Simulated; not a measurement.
Ti₃SiO₈ on the sites of tetragonal HfO2 (no longer in that coordination), 12 atoms and 88 valence electrons in a cell of about 129 Å³, was run 9 times in a PAW code, each time on 1 × NVIDIA H100 80GB HBM3 with 2 threads of AMD EPYC 7R13 Processor (Zen 3) (shared host).

| run | k mesh | irreducible k | cutoff (eV) | plane waves | bands | SCF iterations | wall time | peak host memory (GiB) |
| --- | --- | --- | --- | --- | --- | --- | --- | --- |
| relaxation, PBE | 8×4×6 | 60 | 420 | 2861 | 56 | 401 | 92 s | 1.4 |
| relaxation, r2SCAN | 6×4×4 | 36 | 500 | 3291 | 56 | 72 | 37 s | 1.4 |
| bands, PBE | 8×4×4 | 45 | 420 | 2531 | 51 | 10 | 3.9 s | 1.3 |
| single point, r2SCAN | 8×4×4 | 45 | 500 | 3291 | 51 | 10 | 4 s | 1.4 |
| single point, HSE06 | 4×4×4 | 27 | 420 | 2531 | 51 | 27 | 67 s | 3.5 |
| field response, r2SCAN | 6×4×4 | 52 | 500 | 3291 | 56 | 21 | 48 s | 3.6 |
| relaxation, PBEsol | 6×4×4 | 36 | 420 | 2579 | 56 | 149 | 49 s | 1.3 |
| Γ phonons, PBEsol | 6×4×4 | 52 | 420 | 2579 | 56 | 21 | 42 s | 3.3 |
| single point, PBE0 | 4×4×4 | 27 | 420 | 2531 | 51 | 25 | 75 s | 3.5 |

The slowest run (relaxation, PBE) took about 24 times as long as the quickest (bands, PBE).
